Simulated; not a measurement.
**CdI2-type WSb₂**

Method: PBE, scalar-relativistic; no spin polarisation; PAW, 420 eV, Γ-centred 12×12×6 mesh, 0.05 eV Gaussian smearing. The datasets are the program's generated set soft_2.

```
W Sb
1.0
     3.46494    0.00000    0.00000
    -1.73247    3.00072    0.00000
     0.00000    0.00000    6.71742
W Sb
1 2
Direct
  0.00000 0.00000 0.00000
  0.33333 0.66667 0.28475
  0.66667 0.33333 0.71525
```

The cell came from substitution into a structure type; no database entry of this phase was matched, which doesn't show that none exists.

The geometry was relaxed with PBE and stays fixed; the gap of the first row includes a band path, the others are on their meshes. A negative pressure means that the level wants a smaller cell.

```csv
level,k-mesh,gap (eV),P (GPa),rough cost (core-min)
PBE,12×12×6,metal,0.0,–
```

Q: One more run on this cell gave a gap of zero (metallic), a pressure of -1.6 GPa. Which level was it?
A. PBEsol (12×12×6)
B. PBE with spin–orbit coupling (12×12×6)
C. LDA (12×12×6)
D. r²SCAN (12×12×6, 500 eV)

A: D.

Q: One more run on this cell gave a gap of zero (metallic), a pressure of -6.5 GPa. Which level was it?
A. r²SCAN (12×12×6, 500 eV)
B. PBE with spin–orbit coupling (12×12×6)
C. LDA (12×12×6)
D. PBEsol (12×12×6)

A: C.

The levels offered and not asked for:
```tsv
level	k-mesh	gap (eV)	P (GPa)	rough cost (core-min)
PBE with spin–orbit coupling	12×12×6	metal	0.2	0.7
PBEsol	12×12×6	metal	-4.3	0.09
```

**Reading the ladder.**

The pressures rise from LDA over PBEsol to PBE. The gradient terms favour an uneven density and so weaken the binding; PBEsol's are smaller than PBE's, and LDA has none.

Pressures are a third of the stress tensor's trace; costs are rough, on shared cores (Intel(R) Xeon(R) 6975P-C (Granite Rapids)).
